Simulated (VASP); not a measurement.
**NiSe2 in VASP: one cell, several levels of theory**

An exercise on one series of results from a longer session: the logs are not shown, and one member is left open.

Code: VASP 6.6.1. PAW datasets, plane waves. (Calculated; spin-unpolarised; the phase may be known or hypothetical.)

### The cell

The cell comes from an earlier relaxation with r2SCAN in another program.

Space group Fm-3m (No. 225), cubic; a = 6.006 Å in the conventional setting, 18.05 Å³ an atom. Around Ni lie 8 Se at 2.60 Å; around Se lie 4 Ni at 2.60 Å.

As a file:

```
CELL_PARAMETERS angstrom
0.00000 3.00283 3.00283
3.00283 0.00000 3.00283
3.00283 3.00283 0.00000
ATOMIC_POSITIONS crystal
Ni 0.00000 0.00000 0.00000
Se 0.25000 0.25000 0.25000
Se 0.75000 0.75000 0.75000
```

Set-up of the first run:

File INCAR:

```
ENCUT = 520.000000
SIGMA = 0.020000
EDIFF = 1.00e-07
GGA = PE
PREC = Accurate
IBRION = -1
ISIF = 2
ISMEAR = -1
NBANDS = 18
NELM = 120
NSW = 0
LASPH = .TRUE.
LCHARG = .FALSE.
LWAVE = .FALSE.
LREAL = .FALSE.
```

File KPOINTS:

```
KPOINTS created by Atomic Simulation Environment
0
Gamma
8 8 8
0 0 0
```

File KPOINTS_OPT:

```
special points
6
Reciprocal
0.0000000000 0.0000000000 0.0000000000 1
0.5000000000 0.0000000000 0.5000000000 1
0.5000000000 0.2500000000 0.7500000000 1
0.3750000000 0.3750000000 0.7500000000 1
0.5000000000 0.5000000000 0.5000000000 1
0.6250000000 0.2500000000 0.6250000000 1
```

File POSCAR:

```
Ni Se
 1.0000000000000000
     0.0000000000000000    3.0028279742594504    3.0028279742594504
     3.0028279742594504    0.0000000000000000    3.0028279742594504
     3.0028279742594504    3.0028279742594504    0.0000000000000000
 Ni  Se
   1   2
Cartesian
 -0.0000000000000000  0.0000000000000000  0.0000000000000000
  1.5014139871297252  1.5014139871297252  1.5014139871297252
  4.5042419613891758  4.5042419613891758  4.5042419613891758
```

The run uses the recommended PBE PAW datasets (22 valence electrons a neutral cell).

Command:

```
mpirun -np 1 vasp_std
```

Steps of the session up to this table: Single point with PBE; Single point with r2SCAN; Single point with LDA; Single point with PBEsol; PBE+SOC at this geometry.

One of the session's tables, all rows but one given; the rest of the session is left out.

| level | gap (eV) | pressure (GPa) |
| --- | --- | --- |
| PBE | -2.01 | 1.37 |
| r2SCAN | -2.06 | -0.07 |
| LDA | -2.00 | -6.13 |
| PBEsol | ? | ? |
| PBE+SOC | -1.83 | 1.44 |

Estimate the missing values for PBEsol.

As computed: gap (eV): -1.97; pressure (GPa): -3.54. In the column «gap (eV)» it lies between LDA (-2.00) and PBE+SOC (-1.83).

A negative gap is an overlap of bands.

In words: No gap over 0.02 eV opens at any of these levels. The PBE bands overlap with and without spin-orbit coupling. Leaving spin-orbit runs aside: The pressure is highest with PBE (1.4 GPa) and lowest with LDA (-6.1 GPa), which orders the cells that they would relax to.

Timing: 5 timed runs behind this (inputs of 3 atoms) needed 29 s to 3.1 min of wall time each (median 35 s), on one MPI rank of Intel Xeon Platinum 8488C. Among them: LDA single point, 29 s; PBEsol single point, 34 s; PBE single point, 35 s; r2SCAN single point, 97 s. Launch command of the longest: `mpirun -np 1 vasp_ncl`. This isn't a like-for-like benchmark. The hosts were shared with other jobs.
